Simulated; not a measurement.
# Te2Mo monolayer (1T) under biaxial strain in the plane of the sheet, part 2 of 3

Aim: how do the optical modes of Te2Mo monolayer (1T) shift and split under this strain?

DFT PBEsol, scalar-relativistic, plane waves, PAW; PAW set soft_1.

So far: Set-up; A rough relaxation first; Relaxation.

## (4) Tight relaxation

Phonons need small forces and stress, so the relaxation is finished with tight tolerances on 15×15×1 k points.

The input, input.yaml:

```yaml
crystal:
  lattice:
    - [3.4293753089, 0.0, 0.0]
    - [-1.7146876544, 2.9699261366, 0.0]
    - [0.0, 0.0, 30.424]
  atoms:
    - { symbol: Mo, position: [0.0, 0.0, 0.328687878] }
    - { symbol: Te, position: [0.3333333333, 0.6666666667, 0.3899877221] }
    - { symbol: Te, position: [0.6666666667, 0.3333333333, 0.2673880339] }
  periodic: [true, true, false]
kpoints:
  mp_grid: { grid: [15, 15, 1] }
hamiltonian:
  xc: pbesol
  pseudopotentials: { kind: paw, paw: { folder: soft_1 }, xc_functional: pbe }
scf:
  occupations: { method: methfessel_paxton, width: 0.2 }
output:
  forces: true
  stress: true
  eigenvalues: true
  write_density: true
  write_potential: true
  elf: true
  volumetric_format: npy
relax:
  adjacent_minimum: "off"
  f_tol: 0.001
  max_steps: 60
  cell: { stress_2d_tol: 0.002 }
```

Command:

```bash
> dft run input.yaml --threads 4 --pin off --max-ram 16384MiB --backend cpu --events-out ev --progress --plain --runs-dir out
```

Numbers of over 12 decimals in the logs are rounded to 6 here.

What it wrote:

```text
[...]
Crystal: 3 atoms, lattice volume = 309.868 Å³
Basis set: ecut = 420 eV, 6041 PW (Γ), exchange–correlation on 48×48×432 points (8 copies of the dense FFT grid, shifted against one another)
Bands: 28, of which v1, the nominal top of the filled ones, is band 23 counted from 1 (22 counted from 0)
Symmetry: 12 space group operations
[...]
k-points: 27 of 225
[...]
° read free of the cell's end (the report's vacuum.weakly_bound_levels)
--- Relaxed structure (3 steps of the walk, 2 accepted, 1 SCFs on fresh bases) ---
[...]
cell:  # Å, volume = 309.9093 Å³
    - [3.429603, -2.8869478434591975e-11, 0]
    - [-1.714801, 2.970123, 0]
    - [0, 0, 30.424]
  atoms:
    - { symbol: Mo, position: [0, 0, 0.328687878] }
    - { symbol: Te, position: [0.333333, 0.666667, 0.389979] }
    - { symbol: Te, position: [0.666667, 0.333333, 0.267397] }
[key lines of the parts left out:]
SCF converged after 7 iterations
Free energy (F): -18700.980546 eV
Fermi energy:    -4.249288 eV
P = ½ c Tr σ = 0.0007 N/m
```

The job ended after 23 s (4 threads of Arm Neoverse V1, shared host; peak memory 0.79 GiB; 89 s of CPU time).

Little changed from the start: no atom moved by 0.005 Å and no cell edge by 0.1 %.

Valence density in the ac plane at fractional y = 0.000, with atoms of Mo within 0.2 Å of it. It is the smooth field of the valence electrons, not physical close to the nuclei.

Ten steps, logarithmic in the rise over the least value, from '0' (0.0 e/Å³) to '9' (3.8 e/Å³), each cell a mean:
```
00000000000000
00000000000000
00000000000000
00000000000000
00000000000000
00000000000000
00000000000000
00000000000000
00000000000000
00000000000000
00000000000000
00000000000000
00000000000000
11112222222111
33344555554433
99865444445789
99875444445799
33344555554433
11112233322111
00000000000000
00000000000000
00000000000000
00000000000000
00000000000000
```
Columns run along a (3.4 Å), rows up along c (30.4 Å). Atoms in or near the plane, at fractional coordinates: Mo at (0.00, 0.33).

Electrostatic potential energy in the ac plane at fractional y = 0.000, with atoms of Mo within 0.2 Å of it. With pseudopotentials it is smooth inside the atoms' cores, unlike the true potential.

Values in eV, 24 rows by 14 columns, each cell a mean:
```
  0   0   0   0   0   0   0   0   0   0   0   0   0   0
  0   0   0   0   0   0   0   0   0   0   0   0   0   0
  0   0   0   0   0   0   0   0   0   0   0   0   0   0
  0   0   0   0   0   0   0   0   0   0   0   0   0   0
  0   0   0   0   0   0   0   0   0   0   0   0   0   0
  0   0   0   0   0   0   0   0   0   0   0   0   0   0
  0   0   0   0   0   0   0   0   0   0   0   0   0   0
  0   0   0   0   0   0   0   0   0   0   0   0   0   0
  0   0   0   0   0   0   0   0   0   0   0   0   0   0
  0   0   0   0   0   0   0   0   0   0   0   0   0   0
  0   0   0   0   0   0   0   0   0   0   0   0   0   0
  0   0   0   0   0   0   0   0   0   0   0   0   0   0
  0   0   0   0   0   0   0   0   0   0   0   0   0   0
 -1  -1  -1  -1  -2  -2  -3  -3  -2  -2  -2  -1  -1  -1
 -2  -3  -3  -5  -8 -12 -16 -17 -15 -11  -7  -4  -3  -3
-19 -19 -17 -15 -11  -7  -5  -5  -5  -7 -12 -16 -18 -19
-20 -19 -18 -16 -11  -7  -5  -5  -5  -7 -13 -17 -19 -20
 -3  -3  -4  -5  -8 -12 -16 -17 -15 -11  -7  -5  -3  -3
 -1  -1  -1  -1  -2  -3  -3  -3  -3  -3  -2  -1  -1  -1
  0   0   0   0   0   0   0   0   0   0   0   0   0   0
  0   0   0   0   0   0   0   0   0   0   0   0   0   0
  0   0   0   0   0   0   0   0   0   0   0   0   0   0
  0   0   0   0   0   0   0   0   0   0   0   0   0   0
  0   0   0   0   0   0   0   0   0   0   0   0   0   0
```
Columns run along a (3.4 Å; values clipped at the 3rd and 97th percentile), rows up along c (30.4 Å). Atoms in or near the plane, at fractional coordinates: Mo at (0.00, 0.33).

ELF in the ac plane at fractional y = 0.000, with atoms of Mo within 0.2 Å of it. It is the smooth field of the valence electrons, not physical close to the nuclei.

Ten even steps from '_' (0.00) to '@' (0.62), each cell a mean:
```
____________________________
____________________________
____________________________
____________________________
____________________________
____________________________
____________________________
____________________________
____________________________
____________________________
____________________________
____________________________
____________......__________
____..::++##@@@@@@##==::..__
::--==##%%%%%%%%%%%%%%**==--
######**++++**##**++++**####
##%%%%**==++**##**++++**%%%%
::--++##%%%%%%%%%%%%%%**==--
____..--**%%@@@@@@%%++::..__
____________......__________
____________________________
____________________________
____________________________
____________________________
```
Columns run along a (3.4 Å), rows up along c (30.4 Å). Atoms in or near the plane, at fractional coordinates: Mo at (0.00, 0.33).

The largest force component left is 0.050 meV/Å, within the tolerances set.

## (5) Zone-centre response at rest

Phonons follow from the second derivative of the energy, found here by linear response.

The modes at rest are the reference of the series.

input.yaml, the sections that differ from step 4:

```yaml
crystal:
  lattice:
    - [3.4296028271, 0.0, 0.0]
    - [-1.7148014135, 2.9701231731, 0.0]
    - [0.0, 0.0, 30.424]
  atoms:
    - { symbol: Mo, position: [0.0, 0.0, 0.328687878] }
    - { symbol: Te, position: [0.3333333333, 0.6666666667, 0.3899785126] }
    - { symbol: Te, position: [0.6666666667, 0.3333333333, 0.2673972434] }
  periodic: [true, true, false]
output:
  eigenvalues: true
phonons:
  method: dfpt
# kpoints, hamiltonian, scf: as in step 4
# relax: removed
```

What it wrote:

```text
Warning: crystal.symmetry: narrowed to the stabiliser of the run's FFT grids — unitary ops 12 → 6. A phonons.method: dfpt run fills in the rows of the dynamical matrix that it does not solve by its symmetry operations, which is exact only for operations that map its FFT grids onto themselves: filled in by any other, the frequencies could depend on the order in which like atoms are typed, or, by more than the grids' own error, on where the crystal sits among the grids' points. Excluded: 6 operations. The run can therefore solve more perturbations, solve them on more k-points, or both, and cost more. [rest of the remark cut]
[...]
Crystal: 3 atoms, lattice volume = 309.909 Å³
Basis set: ecut = 420 eV, 6041 PW (Γ), exchange–correlation on 48×48×432 points (8 copies of the dense FFT grid, shifted against one another)
Bands: 28, of which v1, the nominal top of the filled ones, is band 23 counted from 1 (22 counted from 0)
Symmetry: 12 space group operations
k-points: 64 of 225 (irreducible under 2 space group operations, time reversal used)
[...]
SCF iter   1: F=—  HF=-18701.704690 eV  |F-HF|=—  |Δ(HF+E_count)|=         —  Δρ=2.37e-2  dr2=2.39e0  ethr=3.10e-3  ⟨swp⟩=15.9  Hψ=13888  notcnv=0
[...]
SCF iter  10: F=-18700.980546 eV  HF=-18700.980546 eV  |F-HF|=9.46e-11  |Δ(HF+E_count)|=   1.92e-9  S|Δr|=    0.00e0  Δρ=3.85e-8  dr2=6.62e-12  ethr=1.00e-12  ⟨swp⟩=15.4  Hψ=16789  notcnv=0
SCF 1 converged in 10 iterations: F = -18700.980546 eV  dr2 = 6.62e-12
[...]
DFPT response loops at Γ: preconditioner auto → none (partly filled bands, converged f_vac=0.740); β = 0.50; Broyden in place of MSR1
SCF converged after 10 iterations
[...]
Free energy (F): -18700.980546 eV
[...]
Internal energy: -18700.984876 eV  (E = F + TS)
E sigma→0 (E₀):  -18700.981629 eV
Entropy (-TS):   0.004330 eV (1.443 meV/atom)
Fermi energy:    -4.249291 eV
[...]
--- Band table (eV; the first three rows and the last of 64) ---
  k-point 0: bands = [... 19 lower, -6.6415, -5.7441, -4.9755, -4.9755, -2.5249, -2.5249, -0.6729, -0.4329, ... 1 higher]
  k-point 1: bands = [... 19 lower, -6.4993, -5.7430, -5.0904, -5.0582, -2.8521, -2.5116, -0.9075 (-0.9075°), -0.5764, ... 1 higher]
  k-point 2: bands = [... 19 lower, -6.4120, -5.8560, -5.3922, -5.2339, -3.4042, -2.5361, -1.7817, -0.7862, ... 1 higher]
  k-point 63: bands = [... 19 lower, -7.8095, -7.5481, -6.7584, -4.4950, -4.1349, -3.0642, -2.8344, -1.1277, ... 1 higher]
  ° read free of the cell's end (the report's vacuum.weakly_bound_levels)
--- Phonons (Γ-DFPT): 6 representative perturbations + reference, on 64 of 225 k-points (Σ response iterations 27) ---
  ASR residual: 4.169e-5 → 0.000e0 eV/Å²; symmetrization residual: 2.523e-5 eV/Å²
  The last average, over the group as it would stand without the narrowing to the FFT grids, took up to 6.934e-6 eV/Å² of the zone centre's force constants
  ASR residual per site (eV/Å²): 1.43e-5 2.67e-5 4.17e-5
  Γ frequencies (cm⁻¹): 0.00 0.00 0.00 112.59 112.59 162.99 180.71 180.71 249.05
  non-analytic LO–TO correction: not included (Born effective charges unavailable; polar crystals: no LO–TO splitting at Γ)
```

Wall time 2.1 min (4 threads); peak memory 2 GiB; 8 min of CPU time.

Numbers from this step:

```
sum-rule residual before enforcement                    : 4.17e-5 eV/Å²
point group                                             : -3m
highest optical mode at the zone centre (no LO-TO term) : 249.1 cm⁻¹
lowest optical zone-centre mode                         : 112.6 cm⁻¹
```

Patterns of degenerate modes are one choice out of their space. Modes at Γ, with each element's share of the kinetic energy:

```
mode  frequency (cm⁻¹)  symmetry  Mo %  Te %
   1               0.0  acoustic    27    73
   2               0.0  acoustic    27    73
   3               0.0  acoustic    27    73
   4             112.6        Eg     0   100
   5             112.6        Eg     0   100
   6             163.0       A1g     0   100
   7             180.7        Eu    73    27
   8             180.7        Eu    73    27
   9             249.1       A2u    73    27
```

Displacements in mode 4 (112.6 cm⁻¹), the largest set to 1:
```
Mo1  0.00  0.00  0.00
Te2  0.00 -1.00  0.00
Te3  0.00  1.00  0.00
```

Displacements in mode 9 (249.1 cm⁻¹), the largest set to 1:
```
Mo1  0.00  0.00  1.00
Te2  0.00  0.00 -0.38
Te3  0.00  0.00 -0.38
```

Before it was imposed, the acoustic sum rule was missed by 4.2e-5 eV/Å². Small misses are needed for a sound result but don't prove that mesh and cutoff are converged. The lowest optical mode is real, 113 cm⁻¹.

## (6) A member of the series: biaxial strain of +5 % in the plane of the sheet

The cell takes a biaxial strain of +5 % in the plane of the sheet. The cell is held, and the atoms relax in it.

input.yaml, the sections that differ from step 5:

```yaml
crystal:
  lattice:
    - [3.6010829684, 0.0, 0.0]
    - [-1.8005414842, 3.1186293318, 0.0]
    - [0.0, 0.0, 30.424]
  atoms:
    - { symbol: Mo, position: [0.0, 0.0, 0.328687878] }
    - { symbol: Te, position: [0.3333333333, 0.6666666667, 0.3878514154] }
    - { symbol: Te, position: [0.6666666667, 0.3333333333, 0.2695243406] }
  periodic: [true, true, false]
output:
  forces: true
  stress: true
  eigenvalues: true
relax:
  adjacent_minimum: "off"
  f_tol: 0.001
  max_steps: 60
# kpoints, hamiltonian, scf: as in step 5
# phonons: removed
```

What it wrote:

```text
[...]
--- Relaxed structure (5 steps of the walk, 4 accepted, 0 SCFs on fresh bases) ---
  F+E_penalty+E_count = -18700.85082174 eV   max|allowed force component| = 1.978e-4 eV/Å
  cell:  # Å, volume = 341.6750 Å³
    - [3.601083, 0.0, 0.0]
    - [-1.800541, 3.118629, 0.0]
    - [0.0, 0.0, 30.424]
  atoms:
    - { symbol: Mo, position: [0, 0, 0.328687878] }
    - { symbol: Te, position: [0.333333, 0.666667, 0.387300] }
    - { symbol: Te, position: [0.666667, 0.333333, 0.270075] }
[key lines of the parts left out:]
SCF converged after 2 iterations
Free energy (F): -18700.850822 eV
Fermi energy:    -4.258145 eV
P = ½ c Tr σ = -3.5644 N/m
```

Run time: 21 s. Hardware: 4 threads; peak memory 0.81 GiB.

Step by step:

```
step  energy less that of the first step (eV)  largest force component (eV/Å)
   1                                   0.0000                          0.1866
   2                                   0.0107                          0.4000
   3                                  -0.0031                          0.0065
   4                                  -0.0031                          0.0002
   5                                  -0.0031                          0.0002
```

Relaxation step 2 was tried and not accepted.

Forces are held to the 12 operations that the run works with; a distortion that breaks them can't arise in this run.

The atoms that moved most (Å):

```
atom     dx     dy      dz  length
 Te3  0.000  0.000   0.017   0.017
 Te2  0.000  0.000  -0.017   0.017
```

The relaxed structure:

```xyz
3
Lattice="3.6011 0.0000 0.0000 -1.8005 3.1186 0.0000 0.0000 0.0000 30.4240" Properties=species:S:1:pos:R:3
Mo    0.0000    0.0000   10.0000
Te    0.0000    2.0791   11.7832
Te    1.8005    1.0395    8.2168
```

Numbers from this step:

| Quantity | Value |
| --- | --- |
| area per atom | 3.743 Å² |

The largest force component left is 0.20 meV/Å.

## (7) Modes of this member: biaxial strain of +5 % in the plane of the sheet

The zone-centre modes follow for biaxial strain of +5 % in the plane of the sheet.

input.yaml, the sections that differ from step 6:

```yaml
crystal:
  lattice:
    - [3.6010829684, 0.0, 0.0]
    - [-1.8005414842, 3.1186293318, 0.0]
    - [0.0, 0.0, 30.424]
  atoms:
    - { symbol: Mo, position: [0.0, 0.0, 0.328687878] }
    - { symbol: Te, position: [0.3333333333, 0.6666666667, 0.3873003827] }
    - { symbol: Te, position: [0.6666666667, 0.3333333333, 0.2700753733] }
  periodic: [true, true, false]
output:
  eigenvalues: true
phonons:
  method: dfpt
# kpoints, hamiltonian, scf: as in step 6
# relax: removed
```

What it wrote:

```text
[...]
Crystal: 3 atoms, lattice volume = 341.675 Å³
Basis set: ecut = 420 eV, 6545 PW (Γ), exchange–correlation on 50×50×432 points (8 copies of the dense FFT grid, shifted against one another)
Bands: 28, of which v1, the nominal top of the filled ones, is band 23 counted from 1 (22 counted from 0)
Symmetry: 12 space group operations
k-points: 64 of 225 (irreducible under 2 space group operations, time reversal used)
[...]
SCF iter   1: F=—  HF=-18701.613800 eV  |F-HF|=—  |Δ(HF+E_count)|=         —  Δρ=2.46e-2  dr2=2.92e0  ethr=3.10e-3  ⟨swp⟩=14.6  Hψ=13369  notcnv=0
[...]
SCF iter  11: F=-18700.850822 eV  HF=-18700.850822 eV  |F-HF|=1.24e-10  |Δ(HF+E_count)|=  7.75e-10  S|Δr|=    0.00e0  Δρ=3.42e-8  dr2=3.42e-12  ethr=1.00e-12  ⟨swp⟩=16.2  Hψ=14288  notcnv=0
SCF 1 converged in 11 iterations: F = -18700.850822 eV  dr2 = 3.42e-12
[...]
SCF converged after 11 iterations
[...]
Free energy (F): -18700.850822 eV
[...]
Internal energy: -18700.859416 eV  (E = F + TS)
E sigma→0 (E₀):  -18700.852970 eV
Entropy (-TS):   0.008594 eV (2.865 meV/atom)
Fermi energy:    -4.258145 eV
Step filling:    the computed levels leave a gap of 0.0000 eV = 0.0 smearing widths at the electron count; against every level under it full and every level over it empty, smearing changes F+E_penalty+E_count by +2.923 meV and its σ→0 estimate by +0.775 meV
[...]
--- Band table (eV; the first three rows and the last of 64) ---
  k-point 0: bands = [... 19 lower, -6.7252, -5.3170, -5.2370, -5.2370, -3.3627, -3.3627, -0.9288, -0.9288, ... 1 higher]
  k-point 1: bands = [... 19 lower, -6.4712, -5.4279, -5.3308, -5.2959, -3.5537, -3.3120, -1.3570 (-1.3569°), -1.0288, ... 1 higher]
  k-point 2: bands = [... 19 lower, -6.3247, -5.8862, -5.5325, -5.3245, -3.8139, -3.2430, -2.0918, -1.2337, ... 1 higher]
  k-point 63: bands = [... 19 lower, -7.7739, -7.5418, -6.7014, -4.6131, -4.1860, -3.5370, -2.9389, -1.3108, ... 1 higher]
  ° read free of the cell's end (the report's vacuum.weakly_bound_levels)
[...]
ASR residual: 8.032e-5 → 0.000e0 eV/Å²; symmetrization residual: 4.713e-5 eV/Å²
[...]
ASR residual per site (eV/Å²): 4.14e-5 8.03e-5 4.99e-5
  Γ frequencies (cm⁻¹): 0.00 0.00 0.00 112.24 112.24 155.08 160.75 160.75 252.23
[...]
```

Elapsed: 2.7 min, on 4 threads; peak memory 2.2 GiB.

This step gave:

| Item | Value |
| --- | --- |
| sum-rule residual before enforcement | 8.03e-5 eV/Å² |
| highest optical mode at the zone centre (no LO-TO term) | 252.2 cm⁻¹ |
| lowest optical zone-centre mode | 112.2 cm⁻¹ |

Patterns of degenerate modes are one choice out of their space. The modes at Γ (shares of kinetic energy by element, %):

```
mode  frequency (cm⁻¹)  symmetry  Mo %  Te %
   1               0.0  acoustic    27    73
   2               0.0  acoustic    27    73
   3               0.0  acoustic    27    73
   4             112.2        Eg     0   100
   5             112.2        Eg     0   100
   6             155.1       A1g     0   100
   7             160.8        Eu    73    27
   8             160.8        Eu    73    27
   9             252.2       A2u    73    27
```

Displacements in mode 4 (112.2 cm⁻¹), the largest set to 1:
```
Mo1  0.00  0.00  0.00
Te2  0.01 -1.00  0.00
Te3 -0.01  1.00  0.00
```

Displacements in mode 9 (252.2 cm⁻¹), the largest set to 1:
```
Mo1  0.00  0.00  1.00
Te2  0.00  0.00 -0.38
Te3  0.00  0.00 -0.38
```

The lowest optical mode is real, 112 cm⁻¹, and the highest lies at 252.2 cm⁻¹.

## (8) Relaxation of a member: biaxial strain of -3 % in the plane of the sheet

The cell takes a biaxial strain of -3 % in the plane of the sheet. The cell is held, and the atoms relax in it.

input.yaml, the sections that differ from step 7:

```yaml
crystal:
  lattice:
    - [3.3267147423, 0.0, 0.0]
    - [-1.6633573712, 2.8810194779, 0.0]
    - [0.0, 0.0, 30.424]
  atoms:
    - { symbol: Mo, position: [0.0, 0.0, 0.328687878] }
    - { symbol: Te, position: [0.3333333333, 0.6666666667, 0.3909668739] }
    - { symbol: Te, position: [0.6666666667, 0.3333333333, 0.2664088821] }
  periodic: [true, true, false]
output:
  forces: true
  stress: true
  eigenvalues: true
relax:
  adjacent_minimum: "off"
  f_tol: 0.001
  max_steps: 60
# kpoints, hamiltonian, scf: as in step 7
# phonons: removed
```

What it wrote:

```text
[...]
Crystal: 3 atoms, lattice volume = 291.594 Å³
Basis set: ecut = 420 eV, 5777 PW (Γ), exchange–correlation on 48×48×432 points (8 copies of the dense FFT grid, shifted against one another)
Bands: 28, of which v1, the nominal top of the filled ones, is band 23 counted from 1 (22 counted from 0)
Symmetry: 12 space group operations
[...]
--- Relaxed structure (5 steps of the walk, 4 accepted, 0 SCFs on fresh bases) ---
  F+E_penalty+E_count = -18700.91529327 eV   max|allowed force component| = 1.982e-4 eV/Å
  cell:  # Å, volume = 291.5937 Å³
    - [3.326715, 2.8867453201502757e-11, 0.0]
    - [-1.663357, 2.881019, 0.0]
    - [0.0, 0.0, 30.424]
  atoms:
    - { symbol: Mo, position: [0, 0, 0.328688] }
    - { symbol: Te, position: [0.333333, 0.666667, 0.391443] }
    - { symbol: Te, position: [0.666667, 0.333333, 0.265933] }
[key lines of the parts left out:]
SCF converged after 3 iterations
Free energy (F): -18700.915293 eV
Fermi energy:    -4.274741 eV
P = ½ c Tr σ = 3.7627 N/m
```

Wall time 20 s (4 threads); peak memory 0.76 GiB; 78 s of CPU time.

Relaxation path:

```
step  energy less that of the first step (eV)  largest force component (eV/Å)
   1                                   0.0000                          0.1919
   2                                   0.0124                          0.4235
   3                                  -0.0027                          0.0087
   4                                  -0.0027                          0.0002
   5                                  -0.0027                          0.0002
```

Relaxation step 2 was tried and not accepted.

Forces are held to the 12 operations that the run works with; a distortion that breaks them can't arise in this run.

The atoms that moved most (Å):

```
atom     dx     dy      dz  length
 Te3  0.000  0.000  -0.014   0.014
 Te2  0.000  0.000   0.014   0.014
```

Final coordinates:

```
Mo Te
1.0
     3.32671    0.00000    0.00000
    -1.66336    2.88102    0.00000
     0.00000    0.00000   30.42400
Mo Te
1 2
Direct
  0.00000 0.00000 0.32869
  0.33333 0.66667 0.39144
  0.66667 0.33333 0.26593
```

This step gave:

```yaml
area_per_atom: 3.195 Å²
```

The largest force component left is 0.20 meV/Å.

(Continued in part 3 of 3.)

[Logs are printed without paths, hosts, clocks, repeated set-up lines and the standing remarks that a program may print on its own settings, such as how far it seeks lower states.]

[Hosts, paths, dates, database ids (printed as entryN), source tags and the programs' standing remarks are cut or masked in the printed files.]
